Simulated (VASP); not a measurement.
# BaTe: kinetic-energy density

BaTe, Fm-3m (no. 225), 2 atoms in the cell. PBE; PAW potentials Ba_sv, Te (PBE set).

## Input

INCAR:
```
SYSTEM = BaTe
ALGO = Normal
EDIFF = 1E-7
ENCUT = 520
ISIF = 2
ISMEAR = 0
LASPH = .True.
LCHARG = .True.
LREAL = .False.
LTAU = .True.
LWAVE = .False.
NELM = 100
PREC = Accurate
SIGMA = 0.02
```

KPOINTS:
```
k-points
0
Gamma
  6 6 6
```

POSCAR:
```
BaTe
1.0
    0.0000000000      3.4100000000      3.4100000000
    3.4100000000      0.0000000000      3.4100000000
    3.4100000000      3.4100000000      0.0000000000
Ba Te
1 1
Direct
    0.0000000000      0.0000000000      0.0000000000
    0.5000000000      0.5000000000      0.5000000000
```

Commands:
```
cat potpaw_PBE.64/Ba_sv/POTCAR potpaw_PBE.64/Te/POTCAR > POTCAR
mpirun -np 1 vasp_std > vasp.out
```

## Result

- Kinetic energy of the pseudo orbitals (eV): 288.03

VASP 6.6.1 took 30 s on 1 core (Intel Xeon Platinum 8488C (Sapphire Rapids)), a shared host.
